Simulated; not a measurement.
**Structure search for YTl4**

Theory: DFT PBE, scalar-relativistic, plane waves, PAW. Settings: cutoff 420 eV, Γ-centred meshes spaced at most about 0.3 Å⁻¹, and about 0.25 Å⁻¹ or finer for metals (2π included), Gaussian smearing. No spin polarisation.

Energies over the elements count from the elements' standard structures at the same level, with no fitted energy shifts.

All energies are static (0 K, no zero-point motion). The comparison covers the computed candidates alone. The k mesh leaves some 4 meV/atom of noise in the energy of each metallic cell. These runs have no spin–orbit coupling, which can matter for Tl.

Invented guesses were relaxed alike, and ends that match in structure were merged. ΔE counts from the first row. Coordination counts all near atoms (those within 1.25 times the shortest distance at each site; a plus sign parts nearer from farther groups; a slash parts the counts of unlike sites).

```csv
#,reached from,type and space group,atoms,Å³/atom,coordination,ΔE (meV/atom),gap on mesh (eV)
1,"a relaxed cell, shaken at random and relaxed again",C2/m (No. 12),5,28.6,"Y 12, Tl 12",0,0.00
2,random cell,I4/mmm (No. 139),5,30.0,"Y 8, Tl 9",87,0.00
3,random cell,P4mm (No. 99),5,32.9,"Y 9, Tl 5/8/10",107,0.00
4,random cell,P6/mmm (No. 191),5,32.0,"Y 12, Tl 8",153,0.00
5,EuGa4 type (I4/mmm),I4/mmm (No. 139),5,31.7,"Y 8, Tl 4+4/9",188,0.00
6,random cell,P-6m2 (No. 187),5,34.3,"Y 8, Tl 2+6/6+2",196,0.00
7,random cell,P-3m1 (No. 164),5,36.4,"Y 8, Tl 5/6",243,0.00
```

The lowest: Space group C2/m (No. 12), monoclinic, a = 11.164 Å, b = 4.573 Å, c = 7.881 Å, β = 134.8°. Y is surrounded by 12 Tl at 3.38–3.55 Å; Tl on its first site has 9 Tl at 3.38–3.55 Å and 3 Y at 3.39–3.53 Å; around Tl on its second site lie 9 Tl at 3.38–3.55 Å and 3 Y at 3.38–3.55 Å. Its energy over the elements is −0.11 eV/atom. It lies below the elements, which doesn't yet make it stable against other compounds or structures. An observed structure of this formula, if there is one, may be missing.

```yaml
crystal:
  lattice:
    - [5.58215, -2.28643, 0.00000]
    - [5.58215, 2.28643, 0.00000]
    - [-5.54941, 0.00000, 5.59556]
  atoms:
    - { symbol: Y, position: [0.00000, 0.00000, 0.00000] }
    - { symbol: Tl, position: [0.80063, 0.80063, 0.20093] }
    - { symbol: Tl, position: [0.19937, 0.19937, 0.79907] }
    - { symbol: Tl, position: [0.59973, 0.59973, 0.39986] }
    - { symbol: Tl, position: [0.40027, 0.40027, 0.60014] }
```

The second: Space group I4/mmm (No. 139), tetragonal, a = 8.148 Å, c = 4.519 Å. Y is surrounded by 8 Tl at 3.30 Å; Tl is surrounded by 7 Tl at 3.27–3.40 Å and 2 Y at 3.30 Å. Counting all near atoms, the first has Y 12, Tl 12 and the second has Y 8, Tl 9. Cells relaxed within their symmetry can be saddle points.

```cif
data_structure
_symmetry_space_group_name_H-M 'I4/mmm'
_symmetry_Int_Tables_number 139
_cell_length_a 8.1483
_cell_length_b 8.1483
_cell_length_c 4.5189
_cell_angle_alpha 90.000
_cell_angle_beta 90.000
_cell_angle_gamma 90.000
_cell_volume 300.03
loop_
_atom_site_label
_atom_site_type_symbol
_atom_site_symmetry_multiplicity
_atom_site_Wyckoff_symbol
_atom_site_fract_x
_atom_site_fract_y
_atom_site_fract_z
_atom_site_occupancy
Y1 Y 2 a 0.00000 0.00000 0.00000 1
Tl1 Tl 8 j 0.00000 0.29482 0.50000 1
```

Some structure types and database cells were kept out of the candidates from the start, so a known form may be missing.
